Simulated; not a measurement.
Level of theory: DFT PBE, scalar-relativistic, plane waves, PAW. All cells share a 420 eV cutoff and Γ-centred k meshes spaced at most about 0.3 Å⁻¹ (about 0.25 or finer for metals, 2π included). No spin polarisation.

All energies are static (0 K, no zero-point motion).

Task: Which of these relaxed structures of ZnCd3Te4 is the lowest in energy?
A.

```
CELL_PARAMETERS angstrom
4.59589 0.00000 0.00000
0.00000 4.59589 0.00000
0.00000 0.00000 13.06046
ATOMIC_POSITIONS crystal
Zn 0.00000 0.00000 0.00000
Cd 0.50000 0.50000 0.75896
Cd 0.00000 0.00000 0.50000
Cd 0.50000 0.50000 0.24105
Te 0.50000 0.00000 0.62949
Te 0.00000 0.50000 0.37051
Te 0.50000 0.00000 0.11099
Te 0.00000 0.50000 0.88901
```

B.

```
CELL_PARAMETERS angstrom
4.28277 0.00000 0.00000
0.00000 4.28277 0.00000
0.00000 0.00000 12.06650
ATOMIC_POSITIONS crystal
Zn 0.50000 0.50000 0.50000
Cd 0.00000 0.00000 0.74775
Cd 0.00000 0.00000 0.25225
Cd 0.50000 0.50000 0.00000
Te 0.00000 0.00000 0.50000
Te 0.50000 0.50000 0.26218
Te 0.00000 0.00000 0.00000
Te 0.50000 0.50000 0.73782
```

C.

```
CELL_PARAMETERS angstrom
4.34194 -6.06734 0.00000
4.34194 6.06734 0.00000
0.00000 0.00000 4.29027
ATOMIC_POSITIONS crystal
Zn 0.50000 0.50000 0.00000
Cd 0.00000 0.00000 0.00000
Cd 0.00000 0.50000 0.50000
Cd 0.50000 0.00000 0.50000
Te 0.71827 0.28173 0.00000
Te 0.76519 0.76519 0.50000
Te 0.23481 0.23481 0.50000
Te 0.28173 0.71827 0.00000
```

Result: A. The next of these, C, lies 197 meV/atom higher. Forms: A P-4m2; C Cmmm; B P4/mmm. Counting Te atoms around Cd and Zn (those within 1.25 times the shortest such distance or 1.15 times the sum of covalent radii; a plus sign parts nearer from farther groups; a slash parts the counts of unlike sites): A has Zn 4, Cd 4; C has Zn 2+4, Cd 4+2/6; B has Zn 6, Cd 6. All come from invented guesses.

The k mesh leaves some 4 meV/atom of noise in the energy of each metallic cell. These runs have no spin–orbit coupling, which can matter for Te. Cells relaxed within their symmetry can be saddle points. Some types were kept out of the candidates beforehand, so the set may lack a known form.
